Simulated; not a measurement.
Computed with an electronic-structure code, DFT PBE, scalar-relativistic, plane waves, PAW. Settings: cutoff 420 eV, Γ-centred meshes spaced at most about 0.3 Å⁻¹, and about 0.25 Å⁻¹ or finer for metals (2π included), Gaussian smearing. No spin polarisation.

All energies are static (0 K, no zero-point motion).

Two relaxed structures of Sn₂TeS₃:

A.

```cif
data_structure
_symmetry_space_group_name_H-M 'P-3m1'
_symmetry_Int_Tables_number 164
_cell_length_a 5.1303
_cell_length_b 5.1303
_cell_length_c 7.7536
_cell_angle_alpha 90.000
_cell_angle_beta 90.000
_cell_angle_gamma 120.000
_cell_volume 176.73
loop_
_atom_site_label
_atom_site_type_symbol
_atom_site_symmetry_multiplicity
_atom_site_Wyckoff_symbol
_atom_site_fract_x
_atom_site_fract_y
_atom_site_fract_z
_atom_site_occupancy
Sn1 Sn 2 d 0.33333 0.66667 0.30632 1
Te1 Te 1 b 0.00000 0.00000 0.50000 1
S1 S 3 e 0.50000 0.50000 0.00000 1
```

B.

```cif
data_structure
_symmetry_space_group_name_H-M 'P4/mmm'
_symmetry_Int_Tables_number 123
_cell_length_a 3.5084
_cell_length_b 3.5084
_cell_length_c 10.6745
_cell_angle_alpha 90.000
_cell_angle_beta 90.000
_cell_angle_gamma 90.000
_cell_volume 131.39
loop_
_atom_site_label
_atom_site_type_symbol
_atom_site_symmetry_multiplicity
_atom_site_Wyckoff_symbol
_atom_site_fract_x
_atom_site_fract_y
_atom_site_fract_z
_atom_site_occupancy
Sn1 Sn 2 g 0.00000 0.00000 0.33176 1
Te1 Te 1 a 0.00000 0.00000 0.00000 1
S1 S 2 h 0.50000 0.50000 0.17728 1
S2 S 1 d 0.50000 0.50000 0.50000 1
```

Question: Which form is favoured at zero pressure, and by what margin per atom?

Answer: B is lower, by 21 meV/atom. A has space group P-3m1 (No. 164), 29.5 Å³/atom and no gap on its mesh; B has space group P4/mmm (No. 123), 21.9 Å³/atom and no gap. Counting S or Te atoms around Sn (for each partner element, those within 1.25 times its shortest distance or 1.15 times the sum of covalent radii, where it is the nearest in units of that sum or under 1.3; the shortest distance is added where it exceeds 1.18 times the sum of covalent radii), A has Sn 6 and B has Sn 9 from 3.0 Å. The denser one is the lower, and pressure would at first widen the difference. Even the lower one lies +0.08 eV/atom against the reference forms of the elements (uncorrected), so neither is stable at this level. In A, around Sn lie 3 S at 2.80 Å and 3 Te at 3.32 Å; Te has 6 Sn at 3.32 Å; around S lie 4 S at 2.57 Å and 2 Sn at 2.80 Å. In B, Sn is surrounded by 8 S at 2.98–3.06 Å, 5 Sn at 3.51–3.59 Å and 1 Te at 3.54 Å; around Te lie 8 S at 3.12 Å, 4 Te at 3.51 Å and 2 Sn at 3.54 Å; S on a site of symmetry 4mm has 4 Sn at 2.98 Å, 4 Te at 3.12 Å, 5 S at 3.44–3.51 Å and 1 S at 3.78 Å; 1 more site not described. Both come from invented guesses. The lowest form computed isn't among them: it has space group P-3m1 (No. 164), 24.2 Å³/atom and lies 176 meV/atom below the best shown.

The k mesh leaves some 4 meV/atom of noise in the energy of each metallic cell. These runs have no spin–orbit coupling, which can matter for Te. The zero gap of P-3m1, P4/mmm may come from the functional, which often closes small gaps. Cells relaxed within their symmetry can be saddle points. Some structure types and database cells were kept out of the candidates from the start, so a known form may be missing.
